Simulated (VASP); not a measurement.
# CO₂: self-consistent run

CO₂, Cmm2 (no. 35), 6 atoms in the cell. PBE; PAW potentials O, C (PBE set).

The cell is changed on purpose: last atom moved by 0.04 Å along z, cell strained by +1.5% along z.

What the run is for: stress.

## Input

INCAR:
```
ADDGRID = F
ALGO = Normal
EDIFF = 1E-8
EFERMI = MIDGAP
ENCUT = 840
GGA = PE
GGA_COMPAT = F
ISIF = 2
ISMEAR = 0
LASPH = T
LCHARG = F
LREAL = F
LWAVE = F
NBANDS = 44
NELM = 120
PREC = Accurate
SIGMA = 0.03
```

KPOINTS:
```
Automatic mesh
0
Gamma
  8 8 7
  0 0 0
```

POSCAR:
```
CO2
1.0
    4.2272127900      0.0000000000      0.0000000000
    0.0000000000      4.2272127900      0.0000000000
    0.0000000000      0.0000000000      4.7580881638
O C
4 2
Direct
    0.8048268600      0.8048268600      0.0000000000
    0.1951731400      0.1951731400      0.0000000000
    0.6951731400      0.3048268600      0.5000000000
    0.3048268600      0.6951731400      0.5000000000
    0.0000000000      0.0000000000      0.0000000000
    0.5000000000      0.5000000000      0.5085328400
```

Commands:
```
cat potpaw_PBE.64/O/POTCAR potpaw_PBE.64/C/POTCAR > POTCAR
mpirun -np 1 vasp_std > vasp.out
```

## Result

- Pressure (GPa): 3.83
- Gap on the mesh (eV): 6.495
- Fermi level (eV): 0.044

Levels at the zone centre (eV from the valence top there):

| 1 | 2 | 3 |
|---|---|---|
| -0.008 | 0.000 | 6.960 |

The largest force is 0.754 eV/A.

VASP 6.6.1 took 441 s on 1 core (Intel Xeon Platinum 8259CL @ 2.50GHz (Skylake/Cascade Lake)), a shared host.
